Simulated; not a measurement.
# BP: a single-point run

Wanted: a converged single-point run for BP, and a check of what comes out. The structure is shown as the input types it. The cell is built on a prototype (CsCl type) and needn't be the phase found in nature.

Method: density functional or hybrid calculation with the settings of its input, plane waves.

10 further runs of the same task are left out: 6 for a known fault of the program, 4 that didn't finish.

## (1) The starting structure

The structure is cubic, space group Pm-3m (No. 221). The conventional cell has a = 2.708 Å, b = 2.708 Å, c = 2.708 Å, α = 90.00°, β = 90.00°, γ = 90.00°. B (site symmetry m-3m) is surrounded by 8 P at 2.35 Å. Around P (site symmetry m-3m) lie 8 B at 2.35 Å.

Structure file:

```cif
data_structure
_symmetry_space_group_name_H-M 'Pm-3m'
_symmetry_Int_Tables_number 221
_cell_length_a 2.7081
_cell_length_b 2.7081
_cell_length_c 2.7081
_cell_angle_alpha 90.000
_cell_angle_beta 90.000
_cell_angle_gamma 90.000
_cell_volume 19.86
loop_
_atom_site_label
_atom_site_type_symbol
_atom_site_symmetry_multiplicity
_atom_site_Wyckoff_symbol
_atom_site_fract_x
_atom_site_fract_y
_atom_site_fract_z
_atom_site_occupancy
B1 B 1 a 0.00000 0.00000 0.00000 1
P1 P 1 b 0.50000 0.50000 0.50000 1
```

## (2) Input and run

File input.yaml:

```yaml
crystal:
  lattice:
    - [2.7080526438, 0.0, 0.0]
    - [0.0, 2.7080526438, 0.0]
    - [0.0, 0.0, 2.7080526438]
  atoms:
    - { symbol: B, position: [0.0, 0.0, 0.0] }
    - { symbol: P, position: [0.5, 0.5, 0.5] }
kpoints:
  mp_grid: { grid: [6, 6, 6] }
hamiltonian:
  xc: r2scan
scf:
  occupations: { method: gaussian, width: 4 }
  n_extra_bands: 4
output:
  forces: true
  stress: true
  eigenvalues: true
```

Launch:

```sh
dft run input.yaml --threads 4 --pin off --max-ram 3686MiB --backend cpu --events-out ev --progress --plain --runs-dir out
```

**Question.** How will this run end, and is anything wrong with its input?

The program finished normally. It gives a pressure of 17 GPa, which is large; a structure far from rest gives such values too, whatever the setting.

In the input, scf.occupations.width is 4. Occupations are smeared over electronvolts, wider than many features of the bands.

To check: set scf.occupations.width to 0.2.

Of two timed runs behind this (inputs of 2 atoms), the shorter needed 1 s of wall time and the longer 1.2 s, on 4 threads (processor not recorded). The program was a development build.
